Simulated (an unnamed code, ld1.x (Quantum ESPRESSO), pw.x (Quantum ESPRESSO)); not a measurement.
From atom to crystal: TM potential for I (Z = 53)

ld1.x (Quantum ESPRESSO) 7.5 input, shortened:

```
&input
   title='I', zed=53., rel=1, dft='PBE', iswitch=3,
   config='[Kr] 4d10 5s2 5p5'
 /
 &inputp
   pseudotype=2, tm=.true., lloc=-2, rcloc=1.95,
   nlcc=.true., new_core_ps=.true., rcore=1.35
 /
2
5S  1  0   2.00   0.00  1.75  1.75  0.0
5P  2  1   5.00   0.00  2.15  2.15  0.0
 &test
   configts(1)='5s2 5p5'
 /
```

Atomic tests: cutoffs needed: 30 Ry and 45 Ry (the cutoffs (Ry, on a coarse ladder) from which the occupation-weighted sum of valence levels, in a spherical-Bessel basis at the reference potential, stays within 10 and 1 mRy of its value at 400 Ry); ghost test: no extra level below or beside the all-electron valence levels (s, p, d, f tested) (spherical-Bessel basis up to 400 Ry, 20 bohr box); largest excitation error: -113 meV (all-electron minus pseudo) for 5s2 5p1, out of 7 test configurations.

Crystal test: bcc I in pw.x 7.5, no spin, 11³ k-points, Fermi–Dirac smearing 0.01 Ry, cutoffs 55/220 Ry. The reference is all-electron LAPW (unnamed code) with the same functional, mesh and smearing; V0 and B0 come from Birch–Murnaghan fits to the pressures at five volumes. Errors are pseudo minus all-electron; Δ is the rms difference of the E(V) curves that follow from these fits, minima aligned, over ±6 % about the mean V0. Mesh and smearing are coarse, so the numbers serve the comparison and aren't converged zero-temperature values; the lattice is a test structure that the element need not adopt.

| V (Å³/atom) | P all-electron (GPa) | P pseudo (GPa) |
| --- | --- | --- |
| 34.872 | 1.08 | -4.34 |
| 35.789 | 0.42 | -4.43 |
| 36.707 | -0.14 | -4.48 |
| 37.625 | -0.61 | -4.51 |
| 38.542 | -1.00 | -4.52 |

All-electron: a0 = 4.178 Å (V0 = 36.46 Å³/atom), B0 = 21.2 GPa.

Pseudopotential: mean pressure error (GPa): -4.40. The pressure does not cross zero within the volumes sampled, so no fit is given. This is a poor potential for the solid.

**Question.** At the middle volume, how do free energy and pressure move when the wave cutoff is lowered (ecutrho kept at four times it)?

**Answer.**

```json
{"cutoff (Ry)": "25", "shift of F (meV/atom)": "+225.7", "shift of P (GPa)": "-1.39"}
{"cutoff (Ry)": "33", "shift of F (meV/atom)": "+54.7", "shift of P (GPa)": "-1.27"}
{"cutoff (Ry)": "44", "shift of F (meV/atom)": "+3.5", "shift of P (GPa)": "+0.08"}
```

The run at the middle volume (56 k-points, 6 iterations) took about 12 s on one core of a shared host (Neoverse-V1, 32 threads, 247 GiB, load 11).
